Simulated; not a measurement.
Equation of state of lanthanum, bcc

Level of theory: DFT, PBE, plane waves (420 eV) with PAW, scalar-relativistic.

The cell is scaled uniformly from the relaxed one, with fractional coordinates and shape fixed. Energies are extrapolated to zero smearing, pressures are those at the given smearing. Magnetic state: spin not included.

```json
{"V (Å³/atom)": "33.420", "E − E₀ (meV/atom)": "50.5", "P (GPa)": "3.95"}
{"V (Å³/atom)": "34.939", "E − E₀ (meV/atom)": "20.9", "P (GPa)": "2.44"}
{"V (Å³/atom)": "36.458", "E − E₀ (meV/atom)": "4.7", "P (GPa)": "1.14"}
{"V (Å³/atom)": "37.977", "E − E₀ (meV/atom)": "0.0", "P (GPa)": "0.00"}
{"V (Å³/atom)": "39.496", "E − E₀ (meV/atom)": "5.5", "P (GPa)": "-0.98"}
{"V (Å³/atom)": "41.015", "E − E₀ (meV/atom)": "19.9", "P (GPa)": "-1.83"}
{"V (Å³/atom)": "42.534", "E − E₀ (meV/atom)": "41.9", "P (GPa)": "-2.54"}
```

Question: Fit a third-order Birch-Murnaghan equation.

Answer: V₀ = 37.88 Å³/atom, B₀ = 27 GPa, B₀′ = 2.4.

Timing: 7 timed runs behind this (PBE equation of state) needed 2.6 to 4.3 s of wall time each (median 2.8 s), on one thread of Intel Xeon Platinum 8259CL (Skylake/Cascade Lake). The hosts were shared, and the program was a development build.
